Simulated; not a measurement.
Computed with DFT PBE, scalar-relativistic, plane waves, PAW. All cells share a 420 eV cutoff and Γ-centred k meshes spaced at most about 0.3 Å⁻¹ (about 0.25 or finer for metals, 2π included). No spin polarisation in the final relaxations.

All energies are static (0 K, no zero-point motion).

Two forms of SnSe3 were relaxed alike.

A.

```
CELL_PARAMETERS angstrom
5.02964 0.00000 0.00000
0.00000 5.02964 0.00000
0.00000 0.00000 3.58896
ATOMIC_POSITIONS crystal
Sn 0.50000 0.50000 0.50000
Se 0.00000 0.00000 0.50000
Se 0.00000 0.50000 0.00000
Se 0.50000 0.00000 0.00000
```

B.

```
CELL_PARAMETERS angstrom
0.00000 3.55103 3.55103
3.55103 0.00000 3.55103
3.55103 3.55103 0.00000
ATOMIC_POSITIONS crystal
Sn 0.00000 0.00000 0.00000
Se 0.25000 0.25000 0.25000
Se 0.75000 0.75000 0.75000
Se 0.50000 0.50000 0.50000
```

Problem. Which arrangement of the elements on these sites is preferred, and by what margin?

Solution. A is lower, by 41 meV/atom. The two share one framework of sites and differ in which element sits where. A has Sn and Se ordered on bcc sites, space group P4/mmm (No. 123), 22.7 Å³/atom and no gap on its mesh; B has the BiF3 (D0_3) type, space group Fm-3m (No. 225), 22.4 Å³/atom and no gap. Counting Se atoms around Sn (those within 1.25 times the shortest such distance or 1.15 times the sum of covalent radii, 1.27 where that leaves under three; a plus sign parts nearer from farther groups; the shortest distance is added where it exceeds 1.18 times the sum of covalent radii), A has Sn 8+4 from 3.1 Å and B has Sn 8+6 from 3.1 Å. Even the lower one lies +0.20 eV/atom against the reference forms of the elements (uncorrected), so neither is stable at this level. In A, Sn has 8 Se at 3.09 Å, 4 Se at 3.56 Å and 2 Sn at 3.59 Å; Se on a site of symmetry 4/mmm is surrounded by 8 Se at 3.09 Å, 4 Sn at 3.56 Å and 2 Se at 3.59 Å; Se on a site of symmetry mmm is surrounded by 4 Se at 3.09 Å, 4 Sn at 3.09 Å and 6 Se at 3.56–3.59 Å. In B, Sn is surrounded by 8 Se at 3.08 Å and 6 Se at 3.55 Å; around Se on a site of symmetry -43m lie 4 Se at 3.08 Å, 4 Sn at 3.08 Å and 6 Se at 3.55 Å; around Se on a site of symmetry m-3m lie 8 Se at 3.08 Å and 6 Sn at 3.55 Å. Both come from invented guesses. A third cell relaxed alike, in I4/mmm, lies 148 meV/atom below the lower of the two.

Cells relaxed within their symmetry can be saddle points.

Run times: 3 of the runs behind this (PBE cell relaxation; inputs of 4 atoms) needed 65 s to 9.2 min of wall time each, on one thread of Arm Neoverse V1. Launch command: `dft run input.yaml --threads 1 --pin off --max-ram 2560MiB --backend cpu --events-out ev --progress --plain --runs-dir out`. The hosts were shared, so the times are rough. The program was a development build.
